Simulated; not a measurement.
# NaTlS₂ (ordering on wurtzite) from LDA to hybrids

All numbers come from an electronic-structure code. Simulation only: non-magnetic, and no claim that this is the phase found in nature.

NaTlS₂, ordered on the wurtzite lattice (P3m1) with 4 atoms a cell, relaxed with r2SCAN. The symmetry is P3m1 (No. 156, trigonal); a = 4.231 Å, c = 7.336 Å in the conventional setting, 28.43 Å³ an atom. Na is surrounded by 4 S at 2.63–2.85 Å; Tl is surrounded by 4 S at 2.39–2.69 Å; S is surrounded by 3 Tl at 2.69 Å and 1 Na at 2.85 Å; S is surrounded by 1 Tl at 2.39 Å and 3 Na at 2.63 Å.

```
CELL_PARAMETERS angstrom
4.23112 0.00000 0.00000
-2.11556 3.66426 0.00000
0.00000 0.00000 7.33620
ATOMIC_POSITIONS crystal
Na 0.33333 0.66667 0.98851
Tl 0.66667 0.33333 0.52961
S 0.33333 0.66667 0.37632
S 0.66667 0.33333 0.85556
```

Relaxed lattice by functional, symmetry kept:
```csv
functional,k mesh,a (Å),c (Å),volume (Å³/atom)
PBE,6×6×4,4.298,7.385,29.53
r2SCAN,6×6×4,4.231,7.336,28.43
PBEsol,6×6×4,4.208,7.332,28.11
LDA,6×6×4,4.148,7.207,26.84
HSE06,6×6×2,4.222,7.366,28.43
```

Band edges at fixed r2SCAN geometry:
```json
{"level": "LDA", "k mesh": "12×12×4", "gap (eV)": "0", "kind": "–", "edges": "–", "least direct gap (eV)": "–", "rough cost": "40 core-seconds"}
{"level": "PBE", "k mesh": "12×12×4", "gap (eV)": "0", "kind": "–", "edges": "–", "least direct gap (eV)": "–", "rough cost": "50 core-seconds"}
{"level": "PBE+SOC", "k mesh": "12×12×4", "gap (eV)": "0", "kind": "–", "edges": "–", "least direct gap (eV)": "–", "rough cost": "2.9 core-minutes"}
{"level": "r2SCAN", "k mesh": "12×12×4", "gap (eV)": "0", "kind": "–", "edges": "–", "least direct gap (eV)": "–", "rough cost": "80 core-seconds"}
{"level": "HSE06", "k mesh": "6×6×2", "gap (eV)": "0.54", "kind": "direct", "edges": "Γ", "least direct gap (eV)": "0.54", "rough cost": "8 core-minutes"}
```
All runs use a smearing of 0.02 eV.
Wave cutoffs: 420 eV, 500 eV (r2SCAN).
Points off the special ones are mesh points or PBE's searched band edges, reused at the other levels.
Costs come from shared machines and give only the order; PBE's includes the band path.

The HSE06 gap is direct at Γ: 0.54 eV. With PBE+SOC the valence top at Γ–A (0.50 of the way from Γ) and the conduction bottom at Γ–A (0.30 of the way from Γ) reach the same energy, so the least gap is zero; the least direct gap is 0.07 eV. With so small a gap spin-orbit coupling can invert the bands, which the size of the gap doesn't show: the edges may have crossed and parted again.

The levels disagree on the kind of gap: direct with HSE06; zero gap with LDA, PBE, PBE+SOC, r2SCAN.

Only the levels marked +SOC include spin-orbit coupling.

Gaps or overlaps of about a tenth of an eV are at the limit of these meshes: between the points read a gap can be smaller or closed.

The meshes of the hybrids are coarse, so their gaps aren't converged to the digits shown.
